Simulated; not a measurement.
Level of theory: DFT PBE, scalar-relativistic, plane waves, PAW. Settings: cutoff 420 eV, Γ-centred meshes spaced at most about 0.3 Å⁻¹ (2π included), Gaussian smearing. No spin polarisation.

These are static total energies at zero pressure.

Two relaxed structures of Zr2TiO6:

A.

Space group C2/m (No. 12). a = 14.940 Å, b = 3.191 Å, c = 4.897 Å, α = 90.00°, β = 92.13°, γ = 90.00°
| atom | site | symmetry | x | y | z |
| --- | --- | --- | --- | --- | --- |
| Zr | 4i | m | 0.3465 | 0.0000 | 0.9838 |
| Ti | 2c | 2/m | 0.0000 | 0.0000 | 0.5000 |
| O | 4i | m | 0.4413 | 0.0000 | 0.6793 |
| O | 4i | m | 0.2778 | 0.5000 | 0.8052 |
| O | 4i | m | 0.0928 | 0.0000 | 0.7903 |

B.

Space group P-3m1 (No. 164). a = 3.578 Å, b = 3.578 Å, c = 8.595 Å, α = 90.00°, β = 90.00°, γ = 120.00°
```tsv
atom	site	symmetry	x	y	z
Zr	2d	3m.	0.3333	0.6667	0.6763
Ti	1a	-3m.	0.0000	0.0000	0.0000
O	2d	3m.	0.3333	0.6667	0.9287
O	2d	3m.	0.6667	0.3333	0.5883
O	2c	3m.	0.0000	0.0000	0.2362
```

**Question.** Which would you expect to be lower, and how large is the difference?

**Answer.** A is lower, by 55 meV/atom. A has space group C2/m (No. 12), 13.0 Å³/atom and a gap of 2.38 eV on its mesh; B has Zr and Ti ordered on fluorite sites, space group P-3m1 (No. 164), 10.6 Å³/atom and a gap of 1.92 eV. Counting O atoms around Ti and Zr (those within 1.25 times the shortest such distance or 1.15 times the sum of covalent radii, 1.27 where that leaves under three), A has Zr 6, Ti 6 and B has Zr 8, Ti 8. The lower one is the more open, so pressure narrows the difference. Both come from invented guesses. Shaken at random and relaxed again, A falls into a cell with space group C2 (No. 5), 14 meV/atom lower and the lowest form computed, so it is a saddle point or a shallow minimum. Shaken at random and relaxed again, B falls into a cell with Zr and Ti ordered on fluorite sites, space group C2 (No. 5), 10 meV/atom lower, so it is a saddle point or a shallow minimum.

Kohn–Sham gaps at this level usually fall short of measured ones. Some types were kept out of the candidates beforehand, so the set may lack a known form.
